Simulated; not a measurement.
# HfN: what a guessed cell relaxes into

Aim: relax a trial structure of HfN and see where it ends.

Computed with an electronic-structure code (DFT PBE, scalar-relativistic, plane waves, PAW, unless a step's input says otherwise).

2 further runs of the same task are left out: 1 for a known fault of the program, 1 that didn't finish.

## 1. The starting structure

Symmetry: Cmmm, No. 65, orthorhombic system. The conventional cell has a = 3.578 Å, b = 3.871 Å, c = 4.673 Å, α = 90.00°, β = 90.00°, γ = 90.00°. Hf (site symmetry mmm) is surrounded by 4 N at 1.79 to 1.94 Å. N (site symmetry mmm) has 4 Hf at 1.79 to 1.94 Å as nearest neighbours.

Structure file:

```xyz
2
Lattice="1.7890 -1.9353 0.0000 1.7890 1.9353 0.0000 0.0000 0.0000 4.6727" Properties=species:S:1:pos:R:3 pbc="T T T"
Hf    1.7890    0.0000    0.0000
N     0.0000    0.0000    0.0000
```

The cell is invented: random cell by space group and Wyckoff sites (Cmmm, No. 65). The dimensions are guesses.

## 2. Probe: one point on a coarse mesh

Input file input.yaml:

```yaml
crystal:
  lattice:
    - [1.7890124, -1.93532281, 0.0]
    - [1.7890124, 1.93532281, 0.0]
    - [0.0, 0.0, 4.6726923]
  atoms:
    - { symbol: Hf, position: [0.5, 0.5, 0.0] }
    - { symbol: "N", position: [0.0, 0.0, 0.0] }
basis:
  ecutwfc: 420
kpoints:
  mp_grid: { grid: [6, 6, 4] }
hamiltonian:
  xc: pbe
scf:
  occupations: { method: gaussian, width: 0.1 }
  lower_state_search: "off"
output:
  forces: true
  stress: true
  eigenvalues: true
```

Run with:

```console
$ dft run input.yaml --threads 1 --pin off --max-ram 2560MiB --backend cpu --events-out ev --progress --plain --runs-dir out
```

Output, cut to the lines that bear on the results:

```text
[...]
SCF converged after 8 iterations
Free energy (F): -16101.887233 eV
[...]
E sigma→0 (E₀):  -16101.881857 eV
Entropy (-TS):   -0.010753 eV (-5.377 meV/atom)
Fermi energy:    15.322331 eV
[...]
--- Forces (eV/Å), atoms counted from 1 ---
  atom   1  Hf    -0.00000000    -0.00000000     0.00000000
  atom   2  N      0.00000000    -0.00000000     0.00000000
[...]
--- Stress (GPa, compression-positive) ---
      230.812010       0.000000      -0.000000
        0.000000     131.656746      -0.000000
       -0.000000      -0.000000      -4.712118
  P = ⅓ Tr σ = 119.2522 GPa (1192.522 kbar)
--- Band table (eV; the first three rows and the last of 39) ---
  k-point 0: bands = ["-46.3566", "-15.3927", "-14.9876", "-14.2808", "-2.4487", "3.8237", "3.8738", "3.9462", "4.0839", "4.2068", "4.2277", "4.2697", "10.8833", "11.8528", "12.0654", "13.4879", "15.4094", "20.0396", "20.7305", "20.9227"]
[...]
```

Wall time 2 s (1 thread of Arm Neoverse V1, shared host); peak memory 0.29 GiB.

From the probe: pressure 119.3 GPa, largest force 0.00 eV/Å, gap on this mesh none (metal). A guess like this is first relaxed loosely on the coarse mesh.

## 3. Rough relaxation on the coarse mesh

Edit input.yaml of step 2 so:

```diff
@@ -21 +21,6 @@
   eigenvalues: true
+relax:
+  adjacent_minimum: "off"
+  f_tol: 0.04
+  max_steps: 70
+  cell: { stress_tol: 0.4 }
```

Run with:

```console
$ dft run input.yaml --threads 1 --pin off --max-ram 2560MiB --backend cpu --events-out ev --progress --plain --runs-dir out
```

Output:

```text
Warning: RAYON_NUM_THREADS=1 ignored (pool sized by the plan → 1); use --threads N
Engine: dft, aarch64-unknown-linux-gnu
Pseudopotentials: kind: paw
Pseudopotential: Hf, paw, valence charge 26, recommended cutoff 420 eV (normal), Hf.paw
Pseudopotential: N, paw, valence charge 5, recommended cutoff 420 eV (normal), N.paw
Functional definition: PBE
  parameter kappa = 0.804
  parameter beta = 0.06672455060314922
  exchange = pbe_x(kappa = kappa, mu = beta*pi^2/3)
  correlation = pbe_c(beta = beta)
Crystal: 2 atoms, lattice volume = 32.357 Å³
Basis set: ecut = 420 eV, 641 PW (Γ), exchange–correlation on 36×36×64 points (8 copies of the dense FFT grid, shifted against one another)
Bands: 20, of which v1, the nominal top of the filled ones, is band 16 counted from 1 (15 counted from 0)
Symmetry: 8 space group operations
Space group: Cmmm (ITA 65), of the structure as read, at distance tolerance 3.2e-5 Å
k-points: 39 of 144
Non-local potential: Hf, projectors of the file, l = 0: 3, l = 1: 2, l = 2: 2, l = 3: 3
Non-local potential: N, projectors of the file, l = 0: 2, l = 1: 2, l = 2: 1
PAW form: soft (Blöchl's): semilocal exchange-correlation on the pseudo side does not see the compensation charge
PAW one-centre angular grid: Hf, 590 points (default); XC on 64 Gauss nodes
PAW one-centre angular grid: N, 110 points (default); XC on 64 Gauss nodes
Initial density: superposition of atomic densities (neutral atoms: chi_scale 0, normalization atom), corrected by the library's trained network
Initial wavefunctions: pseudopotential atomic-orbital guess
Functional: x = pbe(κ = 0.804, μ = 0.2195149727645171), c = pbe(β = 0.06672455060314922)
SCF iter   1: F=—  HF=-16101.885104 eV  |F-HF|=—  |Δ(HF+E_count)|=         —  Δρ=1.41e-2  dr2=4.69e-2  ethr=1.77e-3  ⟨swp⟩=5.4  Hψ=3538  notcnv=0
preconditioner: auto → LDOS  [insulator: Δε(μ)=0.128 eV  Ē_g=18.368 eV  σ=0.100 eV  W_gap=0.58  n_scr=8 (ndim 8)  ℏωp=35.2 eV  f_vac=0.322  D(μ)=1.79/eV (n_scr^D=16)  ε∞_Penn≈4.7  β→1.0]
SCF iter   2: F=—  HF=-16101.887563 eV  |F-HF|=—  |Δ(HF+E_count)|=   2.46e-3  Δρ=3.62e-3  dr2=4.73e-3  ethr=1.51e-4  ⟨swp⟩=2.4  Hψ=1790  notcnv=0  defer=8
SCF iter   3: F=—  HF=-16101.888084 eV  |F-HF|=—  |Δ(HF+E_count)|=   5.21e-4  Δρ=2.09e-3  dr2=1.62e-3  ethr=1.53e-5  ⟨swp⟩=2.0  Hψ=1364  notcnv=0  defer=8
SCF iter   4: F=—  HF=-16101.887452 eV  |F-HF|=—  |Δ(HF+E_count)|=   6.32e-4  Δρ=1.22e-3  dr2=3.61e-4  ethr=5.22e-6  ⟨swp⟩=2.1  Hψ=1411  notcnv=0  defer=8
SCF iter   5: F=—  HF=-16101.887189 eV  |F-HF|=—  |Δ(HF+E_count)|=   2.63e-4  Δρ=3.54e-4  dr2=4.26e-5  ethr=1.16e-6  ⟨swp⟩=2.0  Hψ=1402  notcnv=0  defer=8
SCF iter   6: F=—  HF=-16101.887232 eV  |F-HF|=—  |Δ(HF+E_count)|=   4.24e-5  Δρ=1.30e-4  dr2=4.76e-6  ethr=1.37e-7  ⟨swp⟩=2.0  Hψ=1188  notcnv=0  defer=8
SCF iter   7: F=—  HF=-16101.887233 eV  |F-HF|=—  |Δ(HF+E_count)|=   1.52e-6  Δρ=3.41e-5  dr2=3.57e-7  ethr=1.54e-8  ⟨swp⟩=1.8  Hψ=900  notcnv=0  defer=8
SCF iter   8: F=-16101.887233 eV  HF=-16101.887233 eV  |F-HF|=1.03e-9  |Δ(HF+E_count)|=   1.68e-7  Δρ=4.56e-6  dr2=5.64e-9  ethr=3.23e-10  ⟨swp⟩=7.7  Hψ=4151  notcnv=0
SCF 1 converged in 8 iterations: F = -16101.887233 eV  dr2 = 5.64e-9
relax step   1: F+E_penalty+E_count = -16101.88723344 eV  Δ(F+E_penalty+E_count) = +0.000e0 eV  max|allowed force component| = 1.109e-29 eV/Å  Δτ_max = 0.0000 Å  P = +119.252 GPa  Ω = 32.357 Å³  (8 SCF iters, dr2 threshold 1.00e-7 eV, accepted)
Crystal: 2 atoms, lattice volume = 34.910 Å³
Basis set: ecut = 420 eV, 691 PW (Γ), exchange–correlation on 36×36×64 points (8 copies of the dense FFT grid, shifted against one another)
Initial density: handed on by an earlier stage of this run
Initial wavefunctions: those handed on with the density
iter 1 solved again at ethr=8.69e-4 eV; its pass at ethr=3.10e-3 eV (dr2=2.69e-1 eV) is discarded
SCF iter   1: F=—  HF=-16104.479551 eV  |F-HF|=—  |Δ(HF+E_count)|=         —  Δρ=2.34e-2  dr2=2.71e-1  ethr=8.69e-4  ⟨swp⟩=1.0  Hψ=4889  notcnv=0
preconditioner: auto → LDOS  [metal: Δε(μ)=0.053 eV  Ē_g=18.063 eV  σ=0.100 eV  W_gap=0.29  n_scr=14 (ndim 8)  ℏωp=33.8 eV  f_vac=0.312  D(μ)=1.14/eV (n_scr^D=6)  β→1.0]
SCF iter   2: F=—  HF=-16104.516884 eV  |F-HF|=—  |Δ(HF+E_count)|=   3.73e-2  Δρ=3.36e-2  dr2=4.52e-1  ethr=8.69e-4  ⟨swp⟩=3.0  Hψ=1570  notcnv=0  defer=1
SCF iter   3: F=—  HF=-16104.412806 eV  |F-HF|=—  |Δ(HF+E_count)|=   1.04e-1  Δρ=6.66e-3  dr2=1.71e-2  ethr=8.69e-4  ⟨swp⟩=2.2  Hψ=1386  notcnv=0  defer=15
SCF iter   4: F=—  HF=-16104.410434 eV  |F-HF|=—  |Δ(HF+E_count)|=   2.37e-3  Δρ=1.35e-3  dr2=1.55e-3  ethr=5.53e-5  ⟨swp⟩=2.0  Hψ=1204  notcnv=0  defer=15
SCF iter   5: F=—  HF=-16104.410168 eV  |F-HF|=—  |Δ(HF+E_count)|=   2.66e-4  Δρ=3.69e-4  dr2=3.92e-5  ethr=5.01e-6  ⟨swp⟩=2.2  Hψ=1198  notcnv=0  defer=15
SCF iter   6: F=—  HF=-16104.410108 eV  |F-HF|=—  |Δ(HF+E_count)|=   6.01e-5  Δρ=1.23e-4  dr2=6.47e-6  ethr=1.26e-7  ⟨swp⟩=2.0  Hψ=1384  notcnv=0  defer=15
SCF iter   7: F=—  HF=-16104.410106 eV  |F-HF|=—  |Δ(HF+E_count)|=   2.60e-6  Δρ=8.56e-5  dr2=7.40e-6  ethr=2.09e-8  ⟨swp⟩=2.0  Hψ=1378  notcnv=0  defer=15
SCF iter   8: F=—  HF=-16104.410105 eV  |F-HF|=—  |Δ(HF+E_count)|=   8.58e-7  Δρ=2.57e-5  dr2=6.70e-7  ethr=2.09e-8  ⟨swp⟩=1.5  Hψ=785  notcnv=0  defer=15
SCF iter   9: F=-16104.410105 eV  HF=-16104.410105 eV  |F-HF|=4.23e-9  |Δ(HF+E_count)|=   3.40e-8  Δρ=7.09e-6  dr2=2.36e-8  ethr=6.45e-10  ⟨swp⟩=7.2  Hψ=3604  notcnv=0
SCF 2 converged in 9 iterations: F = -16104.410105 eV  dr2 = 2.36e-8
relax step   2: F+E_penalty+E_count = -16104.41010464 eV  Δ(F+E_penalty+E_count) = -2.523e0 eV  max|allowed force component| = 9.861e-32 eV/Å  Δτ_max = 0.0000 Å  P = +73.760 GPa  Ω = 34.910 Å³  energy of the carried Pulay correction = -8.189e-3 eV  (9 SCF iters, dr2 threshold 2.00e-7 eV, accepted)
Crystal: 2 atoms, lattice volume = 37.387 Å³
Basis set: ecut = 420 eV, 731 PW (Γ), exchange–correlation on 36×36×64 points (8 copies of the dense FFT grid, shifted against one another)
iter 1 solved again at ethr=1.17e-3 eV; its pass at ethr=3.10e-3 eV (dr2=3.63e-1 eV) is discarded
SCF iter   1: F=—  HF=-16106.002763 eV  |F-HF|=—  |Δ(HF+E_count)|=         —  Δρ=2.56e-2  dr2=3.68e-1  ethr=1.17e-3  ⟨swp⟩=1.0  Hψ=4813  notcnv=0
preconditioner: auto → LDOS  [metal: Δε(μ)=0.088 eV  Ē_g=17.835 eV  σ=0.100 eV  W_gap=0.42  n_scr=14 (ndim 8)  ℏωp=32.7 eV  f_vac=0.295  D(μ)=1.07/eV (n_scr^D=6)  β→1.0]
SCF iter   2: F=—  HF=-16106.112740 eV  |F-HF|=—  |Δ(HF+E_count)|=   1.10e-1  Δρ=4.07e-2  dr2=7.42e-1  ethr=1.17e-3  ⟨swp⟩=3.1  Hψ=1721  notcnv=0  defer=1
SCF iter   3: F=—  HF=-16105.936664 eV  |F-HF|=—  |Δ(HF+E_count)|=   1.76e-1  Δρ=1.37e-2  dr2=1.00e-1  ethr=1.17e-3  ⟨swp⟩=2.1  Hψ=1364  notcnv=0  defer=15
SCF iter   4: F=—  HF=-16105.915994 eV  |F-HF|=—  |Δ(HF+E_count)|=   2.07e-2  Δρ=1.31e-3  dr2=1.05e-3  ethr=3.23e-4  ⟨swp⟩=2.0  Hψ=1364  notcnv=0  defer=15
SCF iter   5: F=—  HF=-16105.915877 eV  |F-HF|=—  |Δ(HF+E_count)|=   1.17e-4  Δρ=3.23e-4  dr2=2.75e-5  ethr=3.40e-6  ⟨swp⟩=2.0  Hψ=1500  notcnv=0  defer=14
SCF iter   6: F=—  HF=-16105.915757 eV  |F-HF|=—  |Δ(HF+E_count)|=   1.21e-4  Δρ=1.63e-4  dr2=9.59e-6  ethr=8.87e-8  ⟨swp⟩=2.1  Hψ=1418  notcnv=0  defer=14
SCF iter   7: F=—  HF=-16105.915762 eV  |F-HF|=—  |Δ(HF+E_count)|=   4.83e-6  Δρ=3.81e-5  dr2=3.82e-7  ethr=3.09e-8  ⟨swp⟩=2.2  Hψ=1003  notcnv=0  defer=14
SCF iter   8: F=-16105.915762 eV  HF=-16105.915762 eV  |F-HF|=4.68e-9  |Δ(HF+E_count)|=   4.33e-7  Δρ=9.39e-6  dr2=3.73e-8  ethr=6.45e-10  ⟨swp⟩=7.6  Hψ=4107  notcnv=0
the search or the solves at the SCF's close seem to have found levels that the self-consistency loop had missed (the run counts 1). By its estimate they hold under 1e-12 electrons; where the run keeps them, the occupations were computed again with them
SCF 3 converged in 8 iterations: F = -16105.915762 eV  dr2 = 3.73e-8
relax step   3: F+E_penalty+E_count = -16105.91576201 eV  Δ(F+E_penalty+E_count) = -1.506e0 eV  max|allowed force component| = 5.680e-29 eV/Å  Δτ_max = 0.0000 Å  P = +40.012 GPa  Ω = 37.387 Å³  energy of the carried Pulay correction = -1.569e-2 eV  (8 SCF iters, dr2 threshold 2.00e-7 eV, accepted)
[... from here on, the SCF cycles and remarks between the steps are left out ...]
relax step   4: F+E_penalty+E_count = -16106.71425955 eV  Δ(F+E_penalty+E_count) = -7.985e-1 eV  max|allowed force component| = 6.311e-30 eV/Å  Δτ_max = 0.0000 Å  P = +15.004 GPa  Ω = 39.574 Å³  energy of the carried Pulay correction = -2.198e-2 eV  (9 SCF iters, dr2 threshold 2.00e-7 eV, accepted)
relax step   5: F+E_penalty+E_count = -16106.96538117 eV  Δ(F+E_penalty+E_count) = -2.511e-1 eV  max|allowed force component| = 6.705e-30 eV/Å  Δτ_max = 0.0000 Å  P = +3.235 GPa  Ω = 39.347 Å³  energy of the carried Pulay correction = -2.192e-2 eV  (8 SCF iters, dr2 threshold 2.00e-7 eV, accepted)
relax step   6: F+E_penalty+E_count = -16107.05814673 eV  Δ(F+E_penalty+E_count) = -9.277e-2 eV  max|allowed force component| = 2.209e-29 eV/Å  Δτ_max = 0.0000 Å  P = -0.793 GPa  Ω = 37.963 Å³  energy of the carried Pulay correction = -1.863e-2 eV  (7 SCF iters, dr2 threshold 2.00e-7 eV, accepted)
relax step   7: F+E_penalty+E_count = -16107.12300335 eV  Δ(F+E_penalty+E_count) = -6.486e-2 eV  max|allowed force component| = 6.311e-30 eV/Å  Δτ_max = 0.0000 Å  P = -0.483 GPa  Ω = 35.871 Å³  energy of the carried Pulay correction = -1.305e-2 eV  (6 SCF iters, dr2 threshold 2.00e-7 eV, accepted)
relax step   8: F+E_penalty+E_count = -16107.16859690 eV  Δ(F+E_penalty+E_count) = -4.559e-2 eV  max|allowed force component| = 1.893e-29 eV/Å  Δτ_max = 0.0000 Å  P = -0.273 GPa  Ω = 33.857 Å³  energy of the carried Pulay correction = -7.388e-3 eV  (6 SCF iters, dr2 threshold 2.00e-7 eV, accepted)
relax step   9: F+E_penalty+E_count = -16107.18391555 eV  Δ(F+E_penalty+E_count) = -1.532e-2 eV  max|allowed force component| = 6.311e-30 eV/Å  Δτ_max = 0.0000 Å  P = +0.538 GPa  Ω = 31.879 Å³  energy of the carried Pulay correction = -1.428e-3 eV  (6 SCF iters, dr2 threshold 2.00e-7 eV, accepted)
relax step  10: F+E_penalty+E_count = -16107.18281017 eV  Δ(F+E_penalty+E_count) = +1.105e-3 eV  max|allowed force component| = 2.524e-29 eV/Å  Δτ_max = 0.0000 Å  P = -0.146 GPa  Ω = 32.646 Å³  energy of the carried Pulay correction = -3.787e-3 eV  (7 SCF iters, dr2 threshold 2.00e-7 eV, accepted)
relax step  11: F+E_penalty+E_count = -16107.18416677 eV  Δ(F+E_penalty+E_count) = -1.357e-3 eV  max|allowed force component| = 6.311e-30 eV/Å  Δτ_max = 0.0000 Å  P = +0.008 GPa  Ω = 32.387 Å³  energy of the carried Pulay correction = -2.992e-3 eV  (6 SCF iters, dr2 threshold 2.00e-7 eV, accepted)
relax step  12: F+E_penalty+E_count = -16107.26048775 eV  Δ(F+E_penalty+E_count) = -7.632e-2 eV  max|allowed force component| = 6.311e-30 eV/Å  Δτ_max = 0.0000 Å  P = +2.339 GPa  Ω = 32.387 Å³  stress off target by 4.87e0 GPa  SCF on the basis re-selected at this cell (its energy is not comparable with the rows above)  (6 SCF iters)
relax step  13: F+E_penalty+E_count = -16107.25830735 eV  Δ(F+E_penalty+E_count) = +2.180e-3 eV  max|allowed force component| = 5.916e-30 eV/Å  Δτ_max = 0.0000 Å  P = -2.838 GPa  Ω = 32.867 Å³  energy of the carried Pulay correction = -1.416e-3 eV  (6 SCF iters, dr2 threshold 2.00e-7 eV, rejected (line search))
relax step  14: F+E_penalty+E_count = -16107.26459161 eV  Δ(F+E_penalty+E_count) = -4.104e-3 eV  max|allowed force component| = 2.524e-29 eV/Å  Δτ_max = 0.0000 Å  P = +0.200 GPa  Ω = 32.490 Å³  energy of the carried Pulay correction = -3.967e-4 eV  (7 SCF iters, accepted)
relax step  15: F+E_penalty+E_count = -16107.26454629 eV  Δ(F+E_penalty+E_count) = +4.532e-5 eV  max|allowed force component| = 2.524e-29 eV/Å  Δτ_max = 0.0000 Å  P = +0.002 GPa  Ω = 32.521 Å³  energy of the carried Pulay correction = -4.714e-4 eV  (6 SCF iters, dr2 threshold 2.00e-7 eV, accepted)
iter 1 solved again at ethr=2.00e-8 eV; its pass at ethr=3.10e-3 eV (dr2=6.21e-6 eV) is discarded
SCF iter   1: F=—  HF=-16107.265104 eV  |F-HF|=—  |Δ(HF+E_count)|=         —  Δρ=6.06e-5  dr2=1.26e-7  ethr=2.00e-8  ⟨swp⟩=3.2  Hψ=5409  notcnv=0
preconditioner: auto → none  [metal: Δε(μ)=0.081 eV  Ē_g=17.906 eV  σ=0.100 eV  W_gap=0.43  n_scr=6 (ndim 8)  ℏωp=35.1 eV  f_vac=0.002  D(μ)=2.19/eV (n_scr^D=26)]
SCF iter   2: F=—  HF=-16107.265119 eV  |F-HF|=—  |Δ(HF+E_count)|=   1.56e-5  Δρ=3.03e-5  dr2=2.95e-8  ethr=4.05e-10  ⟨swp⟩=2.0  Hψ=1262  notcnv=0
SCF iter   3: F=—  HF=-16107.265120 eV  |F-HF|=—  |Δ(HF+E_count)|=   1.47e-7  Δρ=5.70e-6  dr2=2.08e-9  ethr=9.51e-11  ⟨swp⟩=2.0  Hψ=1270  notcnv=0
iter 4 did not close the SCF: its close was put off for the readings that it lacked (scf_convergence_deferred on its scf_iter line)
SCF iter   4: F=-16107.265120 eV  HF=-16107.265120 eV  |F-HF|=9.82e-11  |Δ(HF+E_count)|=   2.32e-9  Δρ=1.20e-6  dr2=1.28e-10  ethr=6.69e-12  ⟨swp⟩=2.1  Hψ=1405  notcnv=0
iter 5 did not close the SCF: its close was put off for the readings that it lacked (scf_convergence_deferred on its scf_iter line)
SCF iter   5: F=-16107.265120 eV  HF=-16107.265120 eV  |F-HF|=1.09e-11  |Δ(HF+E_count)|=  1.75e-10  Δρ=1.53e-7  dr2=2.98e-12  ethr=1.00e-12  ⟨swp⟩=2.0  Hψ=1178  notcnv=0
SCF iter   6: F=-16107.265120 eV  HF=-16107.265120 eV  |F-HF|=1.82e-12  |Δ(HF+E_count)|=  1.09e-11  Δρ=3.86e-8  dr2=1.30e-13  ethr=1.00e-12  ⟨swp⟩=2.2  Hψ=2344  notcnv=0
SCF 16 converged in 6 iterations: F = -16107.265120 eV  dr2 = 1.30e-13
relax step  16: F+E_penalty+E_count = -16107.26511958 eV  Δ(F+E_penalty+E_count) = -5.733e-4 eV  max|allowed force component| = 2.524e-29 eV/Å  Δτ_max = 0.0000 Å  P = +0.012 GPa  Ω = 32.521 Å³  stress off target by 4.58e-2 GPa  SCF on the basis re-selected at this cell (its energy is not comparable with the rows above)  (6 SCF iters)
basis re-selected at this cell: Δ(F+E_penalty+E_count) = -5.733e-4 eV, ΔP = +0.010 GPa vs the last step (what re-selecting the basis moved, of the pressure what is left beyond the Pulay correction that the steps carried, after the strain that the cell walked since its last selection, with what the two solves' SCF thresholds leave and, on support functions, any second-order correction that the steps lacked; it is no measure of the basis error at this ecutwfc). This SCF's stress stands 4.58e-2 GPa from its target on what of the cell is left free (relax.cell.stress_tol is 4.00e-1 GPa) and its largest allowed force component is 2.52e-29 eV/Å (relax.f_tol is 4.00e-2 eV/Å): within both
SCF converged after 6 iterations
Free energy (F): -16107.265120 eV
Harris-Foulkes:  -16107.265120 eV  (|F-HF|=1.82e-12)
Internal energy: -16107.254157 eV  (E = F + TS)
E sigma→0 (E₀):  -16107.259638 eV
Entropy (-TS):   -0.010963 eV (-5.481 meV/atom)
Fermi energy:    15.373943 eV
--- Per-component energies (eV) ---
  E_band       = -57.204976
  E_kinetic    = 551.875955
  E_local      = -6153.854053  (includes V_loc(G=0)·N_el)
  E_nonlocal   = -1197.894022
  E_hartree    = 2840.210105
  E_xc         = -359.407417
  E_vxc        = -341.597568  (∫ρ·V_xc dr)
  E_paw        = -7054.795484  (= ΣΔE_a)
  E_vpaw       = 1403.844397  (= ΣTr[D̂ρ^β])
  E_aug_tail   = 0.000092  (compensation charges beyond the density's cutoff)
  E_ewald      = -4733.389333
  E_smearing   = -0.010963  (= −TS)
  E_closure    = 0.000000  (closes the sum)
  Σ components = -16107.265120   (vs F -16107.265120, Δ=0.00e0)
--- Forces (eV/Å), atoms counted from 1 ---
  atom   1  Hf    -0.00000000     0.00000000     0.00000000
  atom   2  N      0.00000000    -0.00000000     0.00000000
  max |Σ_I F_I| component: 5.05e-29 eV/Å
--- Stress (GPa, compression-positive) ---
        0.045774       0.000000      -0.000000
        0.000000       0.011998      -0.000000
       -0.000000      -0.000000      -0.020859
  P = ⅓ Tr σ = 0.0123 GPa (0.123 kbar)
--- Band table (eV; the first three rows and the last of 39) ---
  k-point 0: bands = ["-46.8825", "-15.6014", "-15.3044", "-15.3044", "-0.1020", "3.1792", "3.1876", "3.1876", "3.2023", "3.2500", "3.2750", "3.2751", "12.3920", "13.4175", "13.6601", "13.7297", "13.7302", "19.5847", "19.5850", "19.6287"]
  k-point 1: bands = ["-46.8794", "-15.6925", "-15.2979", "-15.2979", "0.0346", "3.1689", "3.1916", "3.1917", "3.1996", "3.2490", "3.2768", "3.2768", "11.4765", "13.7881", "13.7886", "13.8192", "15.4176", "18.8008", "18.8010", "19.6793"]
  k-point 2: bands = ["-46.8764", "-15.7819", "-15.2915", "-15.2915", "0.1750", "3.1592", "3.1957", "3.1957", "3.1968", "3.2479", "3.2786", "3.2786", "10.8881", "13.8531", "13.8536", "13.9889", "18.1551", "18.1554", "19.4105", "19.7308"]
  k-point 38: bands = ["-46.8093", "-15.8448", "-15.8447", "-15.6445", "0.7194", "3.1750", "3.1751", "3.2018", "3.2024", "3.2465", "3.3074", "3.3074", "12.6741", "12.6750", "12.8630", "14.4782", "14.4788", "20.6627", "21.9782", "22.5100"]
--- Relaxed structure (14 steps of the walk, 13 accepted, 2 SCFs on fresh bases) ---
  F+E_penalty+E_count = -16107.26511958 eV   max|allowed force component| = 2.524e-29 eV/Å   (the final SCF, on the basis selected at the relaxed cell)
  cell:  # Å, volume = 32.5209 Å³
    - [2.1683540636840344, -2.16852414171459, -4.572996218158611e-32]
    - [2.1683540636840344, 2.16852414171459, -3.730450380749533e-32]
    - [-1.084381835088993e-31, 1.0171319809067017e-32, 3.458104534504209]
  atoms:
    - { symbol: Hf, position: [0.49999999999999994, 0.49999999999999994, 2.7369110631344083e-48] }
    - { symbol: N, position: [5.662834138460817e-35, -1.625837362221516e-35, 1.976662114355723e-82] }
```

It took 31 s on 1 thread of Arm Neoverse V1, shared host; peak memory 0.31 GiB.

The steps of the relaxation:

| step | energy from step 1 (eV/cell) | largest force component (eV/Å) | pressure (GPa) | volume (Å³) |
| --- | --- | --- | --- | --- |
| 1 | 0.0000 | 0.0000 | 119.25 | 32.36 |
| 2 | -2.5229 | 0.0000 | 73.76 | 34.91 |
| 3 | -4.0285 | 0.0000 | 40.01 | 37.39 |
| 4 | -4.8270 | 0.0000 | 15.00 | 39.57 |
| 5 | -5.0781 | 0.0000 | 3.24 | 39.35 |
| 6 | -5.1709 | 0.0000 | -0.79 | 37.96 |
| 7 | -5.2358 | 0.0000 | -0.48 | 35.87 |
| 8 | -5.2814 | 0.0000 | -0.27 | 33.86 |
| 9 | -5.2967 | 0.0000 | 0.54 | 31.88 |
| 10 | -5.2956 | 0.0000 | -0.15 | 32.65 |
| 11 | -5.2969 | 0.0000 | 0.01 | 32.39 |
| 12 | -5.3733 | 0.0000 | 2.34 | 32.39 |
| 13 | -5.3711 | 0.0000 | -2.84 | 32.87 |
| 14 | -5.3774 | 0.0000 | 0.20 | 32.49 |
| 15 | -5.3773 | 0.0000 | 0.00 | 32.52 |
| 16 | -5.3779 | 0.0000 | 0.01 | 32.52 |

Step 1 is the start. Steps 12, 16 each repeat the geometry before them on a plane-wave basis chosen anew, so the energy can jump there without any move. Step 13 was tried and not accepted. The walk judges its steps with a correction for the finite basis (Pulay term) that this column leaves out, so accepted steps can climb here and lower ones be refused.

Lengths and angles in the start's conventional setting:

|  | before | after | change |
| --- | --- | --- | --- |
| a (Å) | 3.578 | 4.337 | +21.2 % |
| b (Å) | 3.871 | 4.337 | +12.0 % |
| c (Å) | 4.673 | 3.458 | -26.0 % |
| volume (Å³/atom) | 16.18 | 16.26 | +0.5 % |
| shortest distance (Å) | 1.789 | 2.168 | +21.2 % |
| space group (0.01 Å) | Cmmm | P4/mmm | changed |

(Part 1 of 2 ends here.)
